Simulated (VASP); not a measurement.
# B (Im-3m) in VASP: settings compared

The runs below take B through electric field gradients, with PBEsol, r2SCAN.

Everything below comes from runs of VASP 6.6.1. Logs are shortened: lines on timing, memory, paths and dates and some standing lists are left out, and cuts for length are marked.

**1. Starting point**

It takes space group Im-3m (No. 229, cubic). Conventional cell: a = 2.308 Å, b = 2.308 Å, c = 2.308 Å, α = 90.00°, β = 90.00°, γ = 90.00°. Around B (site symmetry m-3m) lie 8 B at 2.00 Å.

This isn't the form of B at room conditions, which is rhombohedral.

**2. Electric field gradients, PBEsol**

File INCAR:

```
PREC = Accurate
ENCUT = 520
EDIFF = 1E-8
ISMEAR = -1
SIGMA = 0.08
LREAL = F
LASPH = T
NELM = 100
ALGO = Normal
ISIF = 2
LWAVE = F
LCHARG = F
GGA = PS
LEFG = T
NBANDS = 8
```

File KPOINTS:

```
regular mesh
0
Gamma
  18 18 18
```

File POSCAR:

```
B
1.0
   -1.1538004908      1.1538004908      1.1538004908
    1.1538004908     -1.1538004908      1.1538004908
    1.1538004908      1.1538004908     -1.1538004908
B
1
Direct
    0.0000000000      0.0000000000      0.0000000000
```

Potentials or basis: VASP PAW PBE potentials, release 64 (B).

The run is started by

```bash
$ cat potpaw_PBE.64/B/POTCAR > POTCAR
$ mpirun -np 1 vasp_std > vasp.out
```

OUTCAR:

```text
PREC = Accurate
   ENCUT = 520
   EDIFF = 1E-8
   ISMEAR = -1
   LREAL = F
   LASPH = T
   NELM = 100
   ISIF = 2
   GGA = PS

 ion  position               nearest neighbor table
   1  0.000  0.000  0.000-

  LATTYP: Found a body centered cubic cell.
 ALAT       =     2.3076009816

  Lattice vectors:

 A1 = (  -1.1538004908,   1.1538004908,   1.1538004908)
 A2 = (   1.1538004908,  -1.1538004908,   1.1538004908)
 A3 = (   1.1538004908,   1.1538004908,  -1.1538004908)

Analysis of symmetry for initial positions (statically):
=====================================================================
 Subroutine PRICEL returns:
 Original cell was already a primitive cell.

 Routine SETGRP: Setting up the symmetry group for a
 body centered cubic supercell.

 Subroutine GETGRP returns: Found 48 space group operations
 (whereof 48 operations were pure point group operations)
 out of a pool of 48 trial point group operations.

The static configuration has the point symmetry O_h .

Analysis of symmetry for dynamics (positions and initial velocities):
=====================================================================
 Subroutine PRICEL returns:
 Original cell was already a primitive cell.

 Routine SETGRP: Setting up the symmetry group for a
 body centered cubic supercell.

 Subroutine GETGRP returns: Found 48 space group operations
 (whereof 48 operations were pure point group operations)
 out of a pool of 48 trial point group operations.

The dynamic configuration has the point symmetry O_h .

 Subroutine INISYM returns: Found 48 space group operations
 (whereof 48 operations are pure point group operations),
 and found     1 'primitive' translations

----------------------------------------------------------------------------------------

                                     Primitive cell

  volume of cell :       6.1440

  direct lattice vectors                    reciprocal lattice vectors
    -1.153800491  1.153800491  1.153800491     0.000000000  0.433350483  0.433350483
     1.153800491 -1.153800491  1.153800491     0.433350483  0.000000000  0.433350483
     1.153800491  1.153800491 -1.153800491     0.433350483  0.433350483  0.000000000

  length of vectors
     1.998441072  1.998441072  1.998441072     0.612850130  0.612850130  0.612850130

  position of ions in fractional coordinates (direct lattice)
     0.000000000  0.000000000  0.000000000

  ion indices of the primitive-cell ions
   primitive index   ion index
                 1           1

----------------------------------------------------------------------------------------

 KPOINTS: regular mesh

Automatic generation of k-mesh.
 Grid dimensions read from file:
 generate k-points for:   18   18   18

 Generating k-lattice:

  Cartesian coordinates                     Fractional coordinates (reciprocal lattice)
     0.000000000  0.024075027  0.024075027     0.055555556  0.000000000  0.000000000
     0.024075027  0.000000000  0.024075027     0.000000000  0.055555556  0.000000000
     0.024075027  0.024075027  0.000000000     0.000000000  0.000000000  0.055555556

  Length of vectors
     0.034047229  0.034047229  0.034047229

  Shift w.r.t. Gamma in fractional coordinates (k-lattice)
     0.000000000  0.000000000  0.000000000

 Subroutine IBZKPT returns following result:
 ===========================================

 Found    195 irreducible k-points:

 Following reciprocal coordinates:
            Coordinates               Weight
  0.000000  0.000000  0.000000      1.000000
  0.055556  0.000000  0.000000     12.000000
  0.111111  0.000000  0.000000     12.000000
  0.166667  0.000000  0.000000     12.000000
  0.222222  0.000000  0.000000     12.000000
  0.277778  0.000000  0.000000     12.000000
[... 16 lines left out ...]
  0.333333  0.111111  0.000000     48.000000
  0.388889  0.111111  0.000000     48.000000
 [... further k-points ...]
   k-points           NKPTS =    195   k-points in BZ     NKDIM =    195   number of bands    NBANDS=      8
   number of dos      NEDOS =    301   number of ions     NIONS =      1
   total plane-waves  NPLWV =   4096
   dimension x,y,z NGX =    16 NGY =   16 NGZ =   16
   dimension x,y,z NGXF=    32 NGYF=   32 NGZF=   32
   ions per type =               1
   NGX,Y,Z   is equivalent  to a cutoff of  13.31, 13.31, 13.31 a.u.
   NGXF,Y,Z  is equivalent  to a cutoff of  26.62, 26.62, 26.62 a.u.
 SYSTEM =  unknown system
   PREC   = accura    normal or accurate (medium, high low for compatibility)
   ISTART =      0    job   : 0-new  1-cont  2-samecut
   ICHARG =      2    charge: 1-file 2-atom 10-const
   ISPIN  =      1    spin polarized calculation?
   LNONCOLLINEAR =      F non collinear calculations
   LSORBIT =      F    spin-orbit coupling
   LASPH  =      T    aspherical Exc in radial PAW
   ENCUT  =  520.0 eV  38.22 Ry    6.18 a.u.   3.72  3.72  3.72*2*pi/ulx,y,z
   NELM   =    100;   NELMIN=  2; NELMDL= -5     # of ELM steps
   EDIFF  = 0.1E-07   stopping-criterion for ELM
   LREAL  =      F    real-space projection
   EDIFFG = 0.1E-06   stopping-criterion for IOM
   NSW    =      0    number of steps for IOM
   IBRION =     -1    ionic relax: 0-MD 1-quasi-New 2-CG
   NFREE  =      0    steps in history (QN), initial steepest desc. (CG)
   ISIF   =      2    stress and relaxation
   ISYM   =      2    0-nonsym 1-usesym 2-fastsym
   POTIM  = 0.5000    time-step for ionic-motion
   TEBEG  =    0.0;   TEEND  =   0.0 temperature during run
   PSTRESS=    0.0 pullay stress
   NELECT =       3.0000    total number of electrons
   NUPDOWN=      -1.0000    fix difference up-down
   EMIN   =  10.00;   EMAX   =-10.00  energy-range for DOS
   EFERMI =   0.00;   METHOD = LEGACY
   ISMEAR =    -1;   SIGMA  =   0.08  broadening in eV -4-tet -1-fermi 0-gaus
   EFERMI_NEDOS =   21; number of points for ismear=-14 and -15
   IALGO  =     38    algorithm
   IMIX   =      4    mixing-type and parameters
     AMIX     =   0.40;   BMIX     =  1.00
     AMIX_MAG =   1.60;   BMIX_MAG =  1.00
  volume/ion in A,a.u.               =       6.14        41.46
  Fermi-wavevector in a.u.,A,eV,Ry     =   1.289133  2.436109 22.611046  1.661865
  Thomas-Fermi vector in A             =   2.421045
   LORBIT       =      0    0 simple, 1 ext, 2 COOP (PROOUT), +10 PAW based schemes
   GGA     = PS    functional components
   LHFCALC =     F    Hartree Fock is set to
   AEXX    =    0.0000 exact exchange contribution
   IVDW    =     0    specifies the selected vdW correction
   LEPSILON=     F    determine dielectric tensor
   LRPA    =     F    only Hartree local field effects (RPA)
 non-spin polarized calculation
  energy-cutoff  :      520.00
  volume of cell :        6.14
 maximum number of plane-waves:       177
   NGX =  7   NGY =  7   NGZ =  7

 number of electron       3.0000000 magnetization

 Free energy of the ion-electron system (eV)
  ---------------------------------------------------
  ext. energy  EPLUGINS =         0.00000000
  ---------------------------------------------------
  free energy    TOTEN  =        -5.39622833 eV

  energy without entropy =       -5.39146991  energy(sigma->0) =       -5.39384912

 E-fermi :   9.9958     XC(G=0): -12.8700

 val. band max:        9.9760084931   @ k =  -0.4444   0.5000   0.3889
 cond. band min:      10.0488988097   @ k =   0.2778   0.1111   0.1111
 fundamental gap:      0.0728903166
 Fermi energy:         9.9958312550

 k-point     1 :       0.0000    0.0000    0.0000
  band No.  band energies     occupation
      1      -8.6541      2.00000
      2      25.5364      0.00000
      3      25.5364      0.00000
      4      25.5364      0.00000
      5      43.7875      0.00000
      6      43.7875      0.00000
      7      43.7875      0.00000
      8      47.5687      0.00000

 k-point     2 :       0.0556    0.0000    0.0000
  band No.  band energies     occupation
      1      -8.5145      2.00000
      2      25.0782      0.00000
      3      25.1907      0.00000
      4      25.4508      0.00000
      5      42.4027      0.00000
      6      42.5053      0.00000
      7      44.4627      0.00000
      8      45.9862      0.00000

 k-point     3 :       0.1111    0.0000    0.0000
  band No.  band energies     occupation
      1      -8.0960      2.00000
      2      23.6857      0.00000
      3      24.2954      0.00000
      4      25.2010      0.00000
      5      39.6252      0.00000
      6      40.3226      0.00000
      7      45.1464      0.00000
      8      46.3457      0.00000
[... 210 lines left out ...]
 k-point    23 :       0.3333    0.1111    0.0000
  band No.  band energies     occupation
      1      -1.5378      2.00000
      2       9.5211      1.99472
      3      17.5430      0.00000
      4      21.4722      0.00000
      5      35.1286      0.00000
      6      36.5326      0.00000
      7      47.1214      0.00000
      8      51.5086      0.00000

 k-point    24 :       0.3889    0.1111    0.0000
  band No.  band energies     occupation
      1       0.2547      2.00000
      2       6.9494      2.00000
      3      17.1455      0.00000
      4      21.1640      0.00000
      5      34.8173      0.00000
      6      36.7673      0.00000
      7      48.2361      0.00000
      8      50.3374      0.00000

 [... further k-points ...]
[... 5 lines left out ...]
  --------------------------------------------------------------------------------------
  -------------------------------------------------------------------------------------
  Total       -0.1062984     -0.1062984     -0.1062984      0.0000000      0.0000000     -0.0000000
  in kB      -27.7194873    -27.7194873    -27.7194873      0.0000000      0.0000000     -0.0000000
  external PRESSURE =     -27.7194873 kB  Pullay stress =       0.0000000 kB

 VOLUME and BASIS-vectors are now :
 -----------------------------------------------------------------------------
  energy-cutoff  :      520.00
  volume of cell :        6.14
      direct lattice vectors                 reciprocal lattice vectors
    -1.153800491  1.153800491  1.153800491     0.000000000  0.433350483  0.433350483
     1.153800491 -1.153800491  1.153800491     0.433350483  0.000000000  0.433350483
     1.153800491  1.153800491 -1.153800491     0.433350483  0.433350483  0.000000000

 POSITION                                       TOTAL-FORCE (eV/Angst)
 -----------------------------------------------------------------------------------
      0.00000      0.00000      0.00000        -0.000000     -0.000000      0.000000
 -----------------------------------------------------------------------------------
    total drift:                               -0.000000     -0.000000     -0.000000

  FREE ENERGIE OF THE ION-ELECTRON SYSTEM (eV)
  ---------------------------------------------------
  free  energy   TOTEN  =        -5.3962283267 eV

  energy  without entropy=       -5.3914699059  energy(sigma->0) =       -5.39384912

 Electric field gradients (V/A^2)
---------------------------------------------------------------------
 ion       V_xx      V_yy      V_zz      V_xy      V_xz      V_yz
---------------------------------------------------------------------
   1       0.000    -0.000    -0.000     0.000     0.000     0.000
---------------------------------------------------------------------

 Electric field gradients after diagonalization (V/A^2)
 (convention: |V_zz| > |V_xx| > |V_yy|)
----------------------------------------------------------------------
 ion       V_xx      V_yy      V_zz     asymmetry (V_yy - V_xx)/ V_zz
----------------------------------------------------------------------
   1      -0.000    -0.000     0.000       0.000
----------------------------------------------------------------------

           NMR quadrupolar parameters

 Cq : quadrupolar parameter    Cq=e*Q*V_zz/h
 eta: asymmetry parameters     (V_yy - V_xx)/ V_zz
 Q  : nuclear electric quadrupole moment in mb (millibarn)
----------------------------------------------------------------------
 ion       Cq(MHz)       eta       Q (mb)
----------------------------------------------------------------------
   1       0.000       0.000       1.000
----------------------------------------------------------------------
```

Wall time 4.6 s (1 thread of Intel Xeon 6975P-C (Granite Rapids), shared host); peak memory 0.1 GiB.

Results:

| Item | Value |
| --- | --- |
| Free energy | -5.3962 eV |
| Pressure | -2.8 GPa |
| Band gap on the k mesh | none (metal or under the smearing width) |

Electric field gradients, principal values (V/Å²):
| atom | Vxx | Vyy | Vzz |
| --- | --- | --- | --- |
| 1 B | 0.000 | 0.000 | 0.000 |

Caveat: the PAW data sets were made with another functional, which shifts forces and pressure a little.

**3. Electric field gradients, r2SCAN (functional r2scan, volume scaled by 1.04, PAW files)**

File POSCAR:

```
B
1.0
   -1.1689838174      1.1689838174      1.1689838174
    1.1689838174     -1.1689838174      1.1689838174
    1.1689838174      1.1689838174     -1.1689838174
B
1
Direct
    0.0000000000      0.0000000000      0.0000000000
```

File INCAR.step1:

```
  PREC = Accurate
  ENCUT = 520
  ISMEAR = -1
  SIGMA = 0.08
  LREAL = F
  LASPH = T
  NELM = 100
  NBANDS = 8
  GGA = PE
  ALGO = Normal
  EDIFF = 1E-4
  LWAVE = T
  LCHARG = F
```

File INCAR.step2:

```
  PREC = Accurate
  ENCUT = 520
  EDIFF = 1E-8
  ISMEAR = -1
  SIGMA = 0.08
  LREAL = F
  LASPH = T
  NELM = 100
  ALGO = Normal
  ISIF = 2
  LWAVE = F
  LCHARG = F
  METAGGA = R2SCAN
  LMIXTAU = T
  LEFG = T
  NBANDS = 8
  ISTART = 1
```

KPOINTS is that of step 2.

Potentials or basis: VASP PAW PBE potentials, release 64 (B).

The run is started by

```bash
$ cat potpaw_PBE.64/B/POTCAR > POTCAR
$ cp INCAR.step1 INCAR
$ mpirun -np 1 vasp_std > vasp.out
$ cp INCAR.step2 INCAR
$ mpirun -np 1 vasp_std > vasp.out
```

OUTCAR:

```text
PREC = Accurate
   ENCUT = 520
   EDIFF = 1E-8
   ISMEAR = -1
   LREAL = F
   LASPH = T
   NELM = 100
   ISIF = 2
   METAGGA = R2SCAN
   ISTART = 1

 ion  position               nearest neighbor table
   1  0.000  0.000  0.000-

  LATTYP: Found a body centered cubic cell.
 ALAT       =     2.3379676348

  Lattice vectors:

 A1 = (  -1.1689838174,   1.1689838174,   1.1689838174)
 A2 = (   1.1689838174,  -1.1689838174,   1.1689838174)
 A3 = (   1.1689838174,   1.1689838174,  -1.1689838174)

Analysis of symmetry for initial positions (statically):
=====================================================================
 Subroutine PRICEL returns:
 Original cell was already a primitive cell.

 Routine SETGRP: Setting up the symmetry group for a
 body centered cubic supercell.

 Subroutine GETGRP returns: Found 48 space group operations
 (whereof 48 operations were pure point group operations)
 out of a pool of 48 trial point group operations.

The static configuration has the point symmetry O_h .

Analysis of symmetry for dynamics (positions and initial velocities):
=====================================================================
 Subroutine PRICEL returns:
 Original cell was already a primitive cell.

 Routine SETGRP: Setting up the symmetry group for a
 body centered cubic supercell.

 Subroutine GETGRP returns: Found 48 space group operations
 (whereof 48 operations were pure point group operations)
 out of a pool of 48 trial point group operations.

The dynamic configuration has the point symmetry O_h .

 Subroutine INISYM returns: Found 48 space group operations
[... 146 lines left out ...]
 cond. band min:       9.6738824406   @ k =  -0.3889  -0.3889   0.1667
 fundamental gap:      0.0288863040
 Fermi energy:         9.6731987283

 k-point     1 :       0.0000    0.0000    0.0000
  band No.  band energies     occupation
      1      -9.8377      2.00000
      2      26.0801      0.00000
      3      26.0801      0.00000
      4      26.0801      0.00000
      5      44.2746      0.00000
      6      44.2746      0.00000
      7      44.2746      0.00000
      8      48.2820      0.00000
[... 243 lines left out ...]
 k-point    24 :       0.3889    0.1111    0.0000
  band No.  band energies     occupation
      1      -0.4083      2.00000
      2       6.3704      2.00000
      3      17.2173      0.00000
      4      21.4319      0.00000
      5      35.1068      0.00000
      6      37.1723      0.00000
      7      49.0007      0.00000
      8      51.3037      0.00000

 [... further k-points ...]
[... 5 lines left out ...]
  --------------------------------------------------------------------------------------
  -------------------------------------------------------------------------------------
  Total       -0.4802633     -0.4802633     -0.4802633      0.0000000     -0.0000000     -0.0000000
  in kB     -120.4216248   -120.4216248   -120.4216248      0.0000000     -0.0000000     -0.0000000
  external PRESSURE =    -120.4216248 kB  Pullay stress =       0.0000000 kB

 VOLUME and BASIS-vectors are now :
 -----------------------------------------------------------------------------
  energy-cutoff  :      520.00
  volume of cell :        6.39
      direct lattice vectors                 reciprocal lattice vectors
    -1.168983817  1.168983817  1.168983817     0.000000000  0.427721918  0.427721918
     1.168983817 -1.168983817  1.168983817     0.427721918  0.000000000  0.427721918
     1.168983817  1.168983817 -1.168983817     0.427721918  0.427721918  0.000000000

 POSITION                                       TOTAL-FORCE (eV/Angst)
 -----------------------------------------------------------------------------------
      0.00000      0.00000      0.00000        -0.000000      0.000000      0.000000
 -----------------------------------------------------------------------------------
    total drift:                               -0.000000      0.000000      0.000000

  FREE ENERGIE OF THE ION-ELECTRON SYSTEM (eV)
  ---------------------------------------------------
  free  energy   TOTEN  =        -5.4948216816 eV

  energy  without entropy=       -5.4894890449  energy(sigma->0) =       -5.49215536

 Electric field gradients (V/A^2)
---------------------------------------------------------------------
 ion       V_xx      V_yy      V_zz      V_xy      V_xz      V_yz
---------------------------------------------------------------------
   1      -0.000     0.000     0.000     0.000     0.000     0.000
---------------------------------------------------------------------

 Electric field gradients after diagonalization (V/A^2)
 (convention: |V_zz| > |V_xx| > |V_yy|)
----------------------------------------------------------------------
 ion       V_xx      V_yy      V_zz     asymmetry (V_yy - V_xx)/ V_zz
----------------------------------------------------------------------
   1      -0.000    -0.000     0.000       0.000
----------------------------------------------------------------------

           NMR quadrupolar parameters

 Cq : quadrupolar parameter    Cq=e*Q*V_zz/h
 eta: asymmetry parameters     (V_yy - V_xx)/ V_zz
 Q  : nuclear electric quadrupole moment in mb (millibarn)
----------------------------------------------------------------------
 ion       Cq(MHz)       eta       Q (mb)
----------------------------------------------------------------------
   1       0.000       0.000       1.000
----------------------------------------------------------------------
```

OUTCAR.step1:

```text
PREC = Accurate
   ENCUT = 520
   ISMEAR = -1
   LREAL = F
   LASPH = T
   NELM = 100
[... 478 lines left out ...]

 POSITION                                       TOTAL-FORCE (eV/Angst)
 -----------------------------------------------------------------------------------
      0.00000      0.00000      0.00000        -0.000000      0.000000     -0.000000
 -----------------------------------------------------------------------------------
    total drift:                               -0.000000      0.000000      0.000000

  FREE ENERGIE OF THE ION-ELECTRON SYSTEM (eV)
  ---------------------------------------------------
  free  energy   TOTEN  =        -4.9877179775 eV

  energy  without entropy=       -4.9822410358  energy(sigma->0) =       -4.98497951
```

It took 21 s on 1 thread of Intel Xeon 6975P-C (Granite Rapids), shared host; peak memory 0.11 GiB.

Results:

```
Free energy            : -5.4948 eV
Pressure               : -12.0 GPa
Band gap on the k mesh : none (metal or under the smearing width)
```

Electric field gradients, principal values (V/Å²):
| atom | Vxx | Vyy | Vzz |
| --- | --- | --- | --- |
| 1 B | 0.000 | 0.000 | 0.000 |

Caveat: the PAW data sets were made with another functional, which shifts forces and pressure a little.
